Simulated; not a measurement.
Theory: DFT PBE, scalar-relativistic, plane waves, PAW. All cells share a 420 eV cutoff and Γ-centred k meshes spaced at most about 0.3 Å⁻¹ (about 0.25 or finer for metals, 2π included). No spin polarisation.

Temperature and zero-point effects are left out.

Two relaxed structures of Ca₂Ge₂N:

A.

```yaml
crystal:
  lattice:
    - [-1.73463, 1.73463, 8.31918]
    - [1.73463, -1.73463, 8.31918]
    - [1.73463, 1.73463, -8.31918]
  atoms:
    - { symbol: Ca, position: [0.58177, 0.58177, 0.00000] }
    - { symbol: Ca, position: [0.41823, 0.41823, 0.00000] }
    - { symbol: Ge, position: [0.75000, 0.25000, 0.50000] }
    - { symbol: Ge, position: [0.25000, 0.75000, 0.50000] }
    - { symbol: N, position: [0.00000, 0.00000, 0.00000] }
```

B.

```yaml
crystal:
  lattice:
    - [-2.97270, 2.97270, 3.38876]
    - [2.97270, -2.97270, 3.38876]
    - [2.97270, 2.97270, -3.38876]
  atoms:
    - { symbol: Ca, position: [0.75000, 0.25000, 0.50000] }
    - { symbol: Ca, position: [0.25000, 0.75000, 0.50000] }
    - { symbol: Ge, position: [0.71894, 0.71894, 0.00000] }
    - { symbol: Ge, position: [0.28106, 0.28106, 0.00000] }
    - { symbol: N, position: [0.00000, 0.00000, 0.00000] }
```

**Question.** Which would you expect to be lower, and how large is the difference?

**Answer.** A is lower, by 206 meV/atom. A has space group I4/mmm (No. 139), 20.0 Å³/atom and no gap on its mesh; B has space group I4/mmm (No. 139), 24.0 Å³/atom and no gap. Counting Ge or N atoms around Ca (for each partner element, those within 1.25 times its shortest distance or 1.15 times the sum of covalent radii, where it is the nearest in units of that sum or under 1.3), A has Ca 8 and B has Ca 4. A holds Ge–Ge nets (shortest 2.45 Å); in B the shortest Ge–Ge distance is 2.97 Å. The denser one is the lower, and pressure would at first widen the difference. In A, Ca has 1 Ca at 2.72 Å, 4 N at 2.81 Å, 4 Ge at 3.29 Å and 4 Ca at 3.47 Å; Ge is surrounded by 4 Ge at 2.45 Å and 4 Ca at 3.29 Å; N has 8 Ca at 2.81 Å and 4 N at 3.47 Å. In B, around Ca lie 4 Ge at 2.98 Å, 2 Ca at 3.39 Å and 4 N at 3.42 Å; around Ge lie 1 N at 1.90 Å, 1 Ge at 2.97 Å and 4 Ca at 2.98 Å; N is surrounded by 2 Ge at 1.90 Å and 8 Ca at 3.42 Å. Both come from invented guesses. The lowest form computed isn't among them: it has space group P-3m1 (No. 164), 20.7 Å³/atom and lies 0.50 eV/atom below the best shown.

A magnetic state wasn't ruled out in cells without spin, among them I4/mmm at 20.0 Å³/atom, I4/mmm at 24.0 Å³/atom. Cells relaxed within their symmetry can be saddle points. Some candidate types were left out of the draw beforehand, so a known form may be missing.
